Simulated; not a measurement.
Theory: DFT PBE, scalar-relativistic, plane waves, PAW. All cells share a 420 eV cutoff and Γ-centred k meshes spaced at most about 0.3 Å⁻¹ (about 0.25 or finer for metals, 2π included). No spin polarisation.

Each guess is relaxed in cell and atoms at zero pressure, on a coarse mesh first where it starts far from rest and then on a converged one. The steps can't lower the symmetry of the start, but it can rise. Energies are static (0 K, no zero-point motion).

Two unrelaxed guesses for Ca₂SiN₂:

A.

```
Ca Si N
1.0
     4.18817    0.00000    0.00000
    -2.09409    3.62706    0.00000
     0.00000    0.00000    5.38399
Ca Si N
2 1 2
Cartesian
  0.0000 2.4181 0.0000
  2.0941 1.2090 0.0000
  0.0000 0.0000 0.0000
  0.0000 0.0000 3.4937
  0.0000 0.0000 1.8903
```

B.

```
Ca Si N
1.0
    -1.79626    1.79626    5.68345
     1.79626   -1.79626    5.68345
     1.79626    1.79626   -5.68345
Ca Si N
2 1 2
Cartesian
  0.0000 0.0000 3.8612
  0.0000 0.0000 7.5057
  0.0000 0.0000 0.0000
  1.7963 0.0000 2.8417
  0.0000 1.7963 2.8417
```

**Question.** Where do they end, and which end is lower?

**Answer.** B ends lower, by 28 meV/atom. A: P6/mmm at 16.4 Å³/atom → P6/mmm at 27.5 Å³/atom; B: I4/mmm at 14.7 Å³/atom → I4/mmm at 18.0 Å³/atom. The shortest distance is 1.17 Å (N–N) in the end of A and 2.33 Å (Ca–N) in the end of B. The end of A holds N–N pairs (shortest 1.17 Å); in the end of B the shortest N–N distance is 3.15 Å. End of A. Conventional cell: a = 5.567 Å, c = 5.115 Å. Around Ca lie 3 Ca at 3.21 Å, 3 Si at 3.21 Å and 6 N at 3.77 Å; around Si lie 2 N at 1.97 Å, 2 N at 3.14 Å and 6 Ca at 3.21 Å; N is surrounded by 1 N at 1.17 Å, 1 Si at 1.97 Å, 1 Si at 3.14 Å and 6 Ca at 3.77 Å. End of B. Conventional cell: a = 4.448 Å, c = 9.087 Å. Ca has 4 N at 2.33 Å and 1 Si at 2.96 Å; Si is surrounded by 2 Ca at 2.96 Å and 8 N at 3.18 Å; around N lie 4 Ca at 2.33 Å, 4 N at 3.15 Å and 4 Si at 3.18 Å.

Ends held by symmetry can be saddle points. Neither end is the lowest form computed: that has space group R-3m (No. 166) and lies 0.81 eV/atom below the better end. Even the lowest of the cells shown lies +0.45 eV/atom against the elements. For metals, differences of a few meV/atom aren't resolved. A magnetic state wasn't ruled out in cells without spin, among them I4/mmm, P6/mmm. Some candidate types were left out of the draw beforehand, so a known form may be missing.
